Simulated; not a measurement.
Input

```yaml
crystal:
  lattice:
    - [0.0, 1.8043883278, 1.8043883278]
    - [1.8043883278, 0.0, 1.8043883278]
    - [1.8043883278, 1.8043883278, 0.0]
  atoms:
    - { symbol: Mn, position: [0.0, 0.0, 0.0], spin: 3.0 }
hamiltonian:
  xc: pbe
  pseudopotentials:
    kind: paw
    paw:
      Mn: "pseudopotentials/Mn.paw"
basis:
  ecutwfc: 420
  fft_grid_basis: typed
kpoints:
  mp_grid: { grid: [15, 15, 15], shift: [0, 0, 0] }
magnetization:
  spin_polarized: true
scf:
  occupations: { method: fermi_dirac, width: 0.05 }
relax:
  max_steps: 60
  f_tol: 0.01
  cell: {}
```

Terminal output

```
Engine: dft, x86_64-unknown-linux-gnu
Pseudopotentials: kind: paw
Pseudopotential: Mn, paw, valence charge 15, recommended cutoff 420 eV (normal) 
Functional definition: PBE
  parameter kappa = 0.804
  parameter beta = 0.06672455060314922
  exchange = pbe_x(kappa = kappa, mu = beta*pi^2/3)
  correlation = pbe_c(beta = beta)
Crystal: 1 atoms, lattice volume = 11.750 Å³
Basis set: ecut = 420 eV, 259 PW (Γ), exchange–correlation on 36×36×36 points (8 copies of the dense FFT grid, shifted against one another)
Bands: 13, of which v1, the nominal top of the filled ones, is band 8 counted from 1 (7 counted from 0)
Symmetry: 48 space group operations
Space group: Fm-3m (ITA 225), of the structure as read, at distance tolerance 2.3e-5 Å
Magnetic group: BNS 225.116 (UNI 1618), of the structure as read, at distance tolerance 2.3e-5 Å
k-points: 120 of 3375
Non-local potential: Mn, projectors of the file, l = 0: 3, l = 1: 2, l = 2: 3, l = 3: 1
PAW form: soft (Blöchl's): semilocal exchange-correlation on the pseudo side does not see the compensation charge
PAW one-centre angular grid: Mn, 590 points (default); XC on 64 Gauss nodes
Initial density: superposition of atomic densities (chi_scale 0.1, normalization cell)
Starting moments: Σ|m| = 3 μB on 1 of 1 site
Initial wavefunctions: pseudopotential atomic-orbital guess
Functional: x = pbe(κ = 0.804, μ = 0.2195149727645171), c = pbe(β = 0.06672455060314922)
SCF iter   1: F=—  HF=-3898.410426 eV  |F-HF|=—  |Δ(HF+E_count)|=         —  Δρ=1.30e-1 (↑1.30e-1 ↓4.20e-2)  dr2=1.79e0  dr2_m=4.62e-1  M=2.225 μB ∫|m|=2.236 μB  β_m=0.30  ethr=3.10e-3  ⟨swp⟩=4.2  Hψ=14192  notcnv=0
Mixer restart at iter 1: flushing history
SCF iter   2: F=—  HF=-3897.677374 eV  |F-HF|=—  |Δ(HF+E_count)|=   7.33e-1  Δρ=3.39e-2 (↑2.27e-2 ↓3.39e-2)  dr2=3.29e-2  dr2_m=6.78e-2  M=2.367 μB ∫|m|=2.382 μB  β_m=0.30  ethr=3.10e-3  ⟨swp⟩=3.3  Hψ=8078  notcnv=0  defer=164
SCF iter   3: F=—  HF=-3899.609128 eV  |F-HF|=—  |Δ(HF+E_count)|=         —  Δρ=2.96e-1 (↑2.96e-1 ↓2.28e-1)  dr2=5.21e-1  dr2_m=7.37e0  M=0.212 μB ∫|m|=0.215 μB  β_m=1.00  ethr=2.19e-4  ⟨swp⟩=3.1  Hψ=6208  notcnv=0  defer=164
Mixer restart at iter 3: flushing history
SCF iter   4: F=—  HF=-3900.191808 eV  |F-HF|=—  |Δ(HF+E_count)|=   5.83e-1  Δρ=2.26e-1 (↑2.26e-1 ↓5.53e-2)  dr2=5.68e0  dr2_m=1.00e0  M=0.997 μB ∫|m|=1.003 μB  β_m=0.30  ethr=3.33e-4  ⟨swp⟩=4.0  Hψ=8737  notcnv=0  defer=168
SCF iter   5: F=—  HF=-3898.685188 eV  |F-HF|=—  |Δ(HF+E_count)|=    1.51e0  Δρ=2.72e-2 (↑2.72e-2 ↓8.09e-3)  dr2=3.11e-2  dr2_m=2.62e-2  M=0.312 μB ∫|m|=0.316 μB  β_m=0.29  ethr=3.33e-4  ⟨swp⟩=3.8  Hψ=9737  notcnv=0  defer=72
...
SCF iter   6: F=—  HF=-3898.764743 eV  |F-HF|=—  |Δ(HF+E_count)|=   1.17e-7  Δρ=2.12e-6 (↑2.11e-6 ↓2.12e-6)  dr2=1.40e-9  dr2_m=4.23e-16  M=0.000 μB ∫|m|=0.000 μB  β_m=0.92  ethr=1.18e-10  ⟨swp⟩=2.0  Hψ=4710  notcnv=0
SCF iter   7: F=—  HF=-3898.764743 eV  |F-HF|=—  |Δ(HF+E_count)|=   4.30e-9  Δρ=1.90e-7 (↑1.88e-7 ↓1.90e-7)  dr2=1.17e-11  dr2_m=1.51e-16  M=0.000 μB ∫|m|=0.000 μB  β_m=0.90  ethr=9.35e-12  ⟨swp⟩=2.4  Hψ=4846  notcnv=0
SCF iter   8: F=—  HF=-3898.764743 eV  |F-HF|=—  |Δ(HF+E_count)|=  2.55e-11  Δρ=1.46e-8 (↑1.25e-8 ↓1.46e-8)  dr2=5.70e-14  dr2_m=2.00e-16  M=0.000 μB ∫|m|=0.000 μB  β_m=0.95  ethr=1.00e-12  ⟨swp⟩=1.0  Hψ=3176  notcnv=0
SCF iter   9: F=-3898.764743 eV  HF=-3898.764743 eV  |F-HF|=4.55e-13  |Δ(HF+E_count)|=    0.00e0  Δρ=3.05e-9 (↑3.05e-9 ↓2.60e-9)  dr2=1.84e-15  dr2_m=7.37e-18  M=0.000 μB ∫|m|=0.000 μB  ethr=1.00e-12  ⟨swp⟩=3.1  Hψ=10577  notcnv=0
the starting moments were not kept: the SCF closed with an absolute magnetisation of 1.3e-8 μB, where they sum to 3 μB in size (1 site). That is at most 0.1 of that sum. Measured as dr2_m measures the in/out step, that magnetisation stands 2.5e-16 eV from none, at or under the dr2_threshold of 1.0e-11 eV: it is no larger than a step whose dr2_m would equal this threshold.
SCF 5 converged in 9 iterations: F = -3898.764743 eV  dr2 = 1.84e-15
relax step   5: F+E_penalty+E_count = -3898.76474326 eV  Δ(F+E_penalty+E_count) = +3.179e-4 eV  max|allowed force component| = 0.000e0 eV/Å  Δτ_max = 0.0000 Å  P = -0.004 GPa  Ω = 10.740 Å³  stress off target by 3.79e-3 GPa  SCF on the basis re-selected at this cell (its energy is not comparable with the rows above)  (9 SCF iters)
basis re-selected at this cell: Δ(F+E_penalty+E_count) = +3.179e-4 eV, ΔP = +0.028 GPa vs the last step (what re-selecting the basis moved, of the pressure what is left beyond the Pulay correction that the steps carried, after the strain that the cell walked since its last selection, with what the two solves' SCF thresholds leave and, on support functions, any second-order correction that the steps lacked; it is no measure of the basis error at this ecutwfc). This SCF's stress stands 3.79e-3 GPa from its target on what of the cell is left free (relax.cell.stress_tol is 5.00e-2 GPa) and its largest allowed force component is 0.00e0 eV/Å (relax.f_tol is 1.00e-2 eV/Å): within both
SCF converged after 9 iterations
Magnetization: 0.0000 μB (7.5000 up, 7.5000 down)
Absolute magnetization: 0.0000 μB (∫|ρ↑−ρ↓|, with the PAW one-centre terms)
Spin contamination: 0.0000 ħ² per cell (⟨S²⟩ above its minimum at these occupations)
Per-site moments (μB) at R_I (Å): [(1.249784995386133e-8, 1.0215719756945836)]
Free energy (F): -3898.764743 eV
Harris-Foulkes:  -3898.764743 eV  (|F-HF|=4.55e-13)
Internal energy: -3898.752948 eV  (E = F + TS)
E sigma→0 (E₀):  -3898.758846 eV
Entropy (-TS):   -0.011795 eV (-11.795 meV/atom)
Fermi energy:    20.341819 eV
--- Per-component energies (eV) ---
  E_band       = -157.273478
  E_kinetic    = 308.435567
  E_local      = -1560.627699  (includes V_loc(G=0)·N_el)
  E_nonlocal   = 236.216061
  E_hartree    = 649.795468
  E_xc         = -115.872193
  E_vxc        = -148.505912  (∫ρ·V_xc dr)
  E_paw        = -1296.042402  (= ΣΔE_a)
  E_vpaw       = -292.382425  (= ΣTr[D̂ρ^β])
  E_aug_tail   = -0.000009  (compensation charges beyond the density's cutoff)
  E_ewald      = -2120.657741
  E_smearing   = -0.011795  (= −TS)
  E_closure    = 0.000000  (closes the sum)
  Σ components = -3898.764743   (vs F -3898.764743, Δ=0.00e0)
--- Forces (eV/Å), atoms counted from 1 ---
  atom   1  Mn    -0.00000000     0.00000000    -0.00000000
  max |Σ_I F_I| component: 6.57e-32 eV/Å
--- Stress (GPa, compression-positive) ---
       -0.003795      -0.000000      -0.000000
       -0.000000      -0.003795      -0.000000
       -0.000000      -0.000000      -0.003795
  P = ⅓ Tr σ = -0.0038 GPa (-0.038 kbar)
--- Relaxed structure (4 steps of the walk, 4 accepted, 1 SCFs on fresh bases) ---
  F+E_penalty+E_count = -3898.76474326 eV   max|allowed force component| = 0.000e0 eV/Å   (the final SCF, on the basis selected at the relaxed cell)
  cell:  # Å, volume = 10.7404 Å³
    - [-2.5795320916533925e-34, 1.7511769005667366, 1.7511769005667366]
    - [1.7511769005667366, 1.5286116098686778e-34, 1.7511769005667366]
    - [1.7511769005667366, 1.7511769005667366, 4.7769112808396267e-35]
  atoms:
    - { symbol: Mn, position: [0.0, 0.0, 0.0] }
```

Command:

```sh
dft run input.yaml --threads 1 --pin off --max-ram 3584MiB --backend cpu --events-out ev --progress --plain --runs-dir out
```

On 1 thread of Intel(R) Xeon(R) Platinum 8259CL CPU @ 2.50GHz (Skylake/Cascade Lake) (shared host) this took about 31 s of wall time and 30 s of CPU time.
